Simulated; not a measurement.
# Run, B7N8

The input, for the program (plane waves, PAW):

```yaml
crystal:
  lattice:
    - [0.0, 3.61504073, 3.61504073]
    - [3.61504073, 0.0, 3.61504073]
    - [3.61504073, 3.61504073, 0.0]
  atoms:
    - { symbol: B, position: [0.0, 0.0, 0.5] }
    - { symbol: B, position: [0.0, 0.5, 0.0] }
    - { symbol: B, position: [0.0, 0.5, 0.5] }
    - { symbol: B, position: [0.5, 0.0, 0.0] }
    - { symbol: B, position: [0.5, 0.0, 0.5] }
    - { symbol: B, position: [0.5, 0.5, 0.0] }
    - { symbol: B, position: [0.5, 0.5, 0.5] }
    - { symbol: "N", position: [0.125, 0.125, 0.125], spin: 0.5 }
    - { symbol: "N", position: [0.125, 0.125, 0.625], spin: 0.5 }
    - { symbol: "N", position: [0.125, 0.625, 0.125], spin: 0.5 }
    - { symbol: "N", position: [0.125, 0.625, 0.625] }
    - { symbol: "N", position: [0.625, 0.125, 0.125], spin: 0.5 }
    - { symbol: "N", position: [0.625, 0.125, 0.625] }
    - { symbol: "N", position: [0.625, 0.625, 0.125] }
    - { symbol: "N", position: [0.625, 0.625, 0.625] }
kpoints:
  mp_grid: { grid: [6, 6, 6], shift: [0, 0, 0] }
magnetization:
  spin_polarized: true
scf:
  occupations: { method: fermi_dirac, width: 0.0118 }
  lower_state_search: "off"
  max_iter: 200
hamiltonian:
  pseudopotentials: { kind: paw }
  xc: pbe
basis:
  ecutwfc: 420
  fft_grid_basis: typed
total_charge: -1
output:
  forces: true
  stress: true
  eigenvalues: true
  bader: true
  populations: true
  elf: true
  write_potential: true
  volumetric_format: npy
  dos:
    e_range: [-12, 8]
    de: 0.05
    projected: { site_lists: { B: [B], "N": ["N"] } }
checkpoint:
  read: saved_state
```

The saved state is an earlier solution for the same cell, perhaps on another mesh. Magnetic state (reached from a saved solution, and it need not be the lowest): N8 up, N9 up, N10 up, N12 up.

Output (shortened):

```
Pseudopotentials: kind: paw
Pseudopotential: B, paw, valence charge 3, recommended cutoff 420 eV (normal), B.paw
Pseudopotential: N, paw, valence charge 5, recommended cutoff 420 eV (normal), N.paw
Functional definition: PBE
  exchange = pbe_x(kappa = kappa, mu = beta*pi^2/3)
  correlation = pbe_c(beta = beta)
Crystal: 15 atoms, lattice volume = 94.486 Å³
Basis set: ecut = 420 eV, 1837 PW (Γ), exchange–correlation on 72×72×72 points (8 copies of the dense FFT grid, shifted against one another)
Bands: 47, of which v1, the nominal top of the filled ones, is band 31 counted from 1 (30 counted from 0)
Symmetry: 24 space group operations
Space group: F-43m (ITA 216), of the structure as read, at distance tolerance 4.6e-5 Å
Magnetic group: BNS 216.74 (UNI 1576), of the structure as read, at distance tolerance 4.6e-5 Å
k-points: 16 of 216 (time reversal used)
Initial density: read from a saved state, or passed on in memory by an earlier SCF of this step, an earlier step, the calling program or the single point that the run made first
Starting moments: Σ|m| = 2 μB on 4 of 15 sites; this step starts from the density that it was given
Functional: x = pbe(κ = 0.804, μ = 0.2195), c = pbe(β = 0.0667)
SCF iter   1: F=—  Δρ=2.43e-3  dr2=9.58e-4  dr2_m=1.24e-3  M=2.000 μB ∫|m|=2.090 μB  defer=1
SCF iter   2: F=—  Δρ=1.50e-3  dr2=4.73e-4  dr2_m=5.03e-6  M=2.000 μB ∫|m|=2.091 μB  defer=11
SCF iter   3: F=—  Δρ=8.57e-5  dr2=6.74e-6  dr2_m=1.03e-7  M=2.000 μB ∫|m|=2.092 μB  defer=11
SCF iter   4: F=—  Δρ=2.30e-5  dr2=6.43e-7  dr2_m=1.16e-8  M=2.000 μB ∫|m|=2.092 μB  defer=11
SCF iter   5: F=—  Δρ=1.17e-5  dr2=1.91e-7  dr2_m=2.26e-9  M=2.000 μB ∫|m|=2.092 μB
SCF iter   6: F=—  Δρ=8.55e-6  dr2=1.12e-7  dr2_m=1.67e-9  M=2.000 μB ∫|m|=2.092 μB
SCF iter   7: F=-4163.8118 eV  Δρ=1.06e-6  dr2=3.11e-9  dr2_m=2.19e-10  M=2.000 μB ∫|m|=2.092 μB
Magnetization: 2.0000 μB (32.0000 up, 30.0000 down)
Absolute magnetization: 2.0919 μB (∫|ρ↑−ρ↓|, with the PAW one-centre terms)
Spin contamination: 0.0069 ħ² per cell (⟨S²⟩ above its minimum at these occupations)
Per-site moments (μB) at R_I (Å): [(-0.0028, 0.6457), (-0.0028, 0.6457), (-0.0028, 0.6457), (-0.0028, 0.6457), (-0.0028, 0.6457), (-0.0028, 0.6457), (-0.0006, 0.6457), (0.3267, 0.6457), (0.3267, 0.6457), (0.3267, 0.6457), (0.0115, 0.6457), (0.3267, 0.6457), (0.0115, 0.6457), (0.0115, 0.6457), (0.0115, 0.6457)]
Free energy (F): -4163.8118 eV
Harris-Foulkes:  -4163.8118 eV  (|F-HF|=5.48e-10)
Internal energy: -4163.8113 eV  (E = F + TS)
E sigma→0 (E₀):  -4163.8116 eV
Entropy (-TS):   -0.0005 eV (-0.034 meV/atom)
Fermi energy:    11.2281 eV
--- Per-component energies (eV) ---
  E_band       = 155.2011
  E_kinetic    = 1439.8013
  E_local      = -1465.3997  (includes V_loc(G=0)·N_el)
  E_nonlocal   = 446.9959
  E_hartree    = 404.7829
  E_xc         = -721.5986
  E_vxc        = -899.3909  (∫ρ·V_xc dr)
  E_paw        = -1572.5370  (= ΣΔE_a)
  E_vpaw       = -176.3718  (= ΣTr[D̂ρ^β])
  E_aug_tail   = 0.0008  (compensation charges beyond the density's cutoff)
  E_ewald      = -2695.8569
  E_smearing   = -0.0005  (= −TS)
  E_deformation_potential = -19.3436  (in the stress; not in F)
--- Stress (GPa, compression-positive) ---
       -7.6004       0.0000       0.0000
        0.0000      -7.6004       0.0000
        0.0000       0.0000      -7.6004
  P = ⅓ Tr σ = -7.6004 GPa (-76.004 kbar)
--- Löwdin populations: 15 sites ---
  site symbol       q [e]    m [muB]
     0      B      2.7533    -0.0246
     1      B      2.7533    -0.0246
     2      B      2.7533    -0.0246
     3      B      2.7533    -0.0246
     4      B      2.7533    -0.0246
     5      B      2.7533    -0.0246
     6      B      2.7163    -0.0014
     7      N      5.3156     0.5172
     8      N      5.3156     0.5172
     9      N      5.3156     0.5172
    10      N      5.3049     0.0182
    11      N      5.3156     0.5172
    12      N      5.3049     0.0182
    13      N      5.3049     0.0182
    14      N      5.3049     0.0182
  spilling = 0.0045 (of n_electrons = 62.0000)
--- Bader charges: 15 sites ---
  site symbol  charge [e]  shift [e]    m [muB]
     0      B      2.1337     0.0003    -0.0040
     1      B      2.1337     0.0003    -0.0040
     2      B      2.1337     0.0003    -0.0040
     3      B      2.1337     0.0003    -0.0040
     4      B      2.1337     0.0003    -0.0040
     5      B      2.1337     0.0003    -0.0040
     6      B      2.1436     0.0003    -0.0005
     7      N     -1.8020     0.0003     0.4944
     8      N     -1.8020     0.0003     0.4944
     9      N     -1.8020     0.0003     0.4944
    10      N     -2.1844     0.0002     0.0117
    11      N     -1.8020     0.0003     0.4944
    12      N     -2.1844     0.0002     0.0117
    13      N     -2.1844     0.0002     0.0117
    14      N     -2.1844     0.0002     0.0117
```

Total energies depend on the potentials used, so only differences within one code and one set of settings carry meaning.

Origin: a cell with a point defect, so it need not be a known compound. Caveats: atoms or cell far from equilibrium; charged cell with a uniform background.

Run time: the run behind this (15 atoms in its input) took 66 s on 2 threads (processor not recorded). The program was a development build.
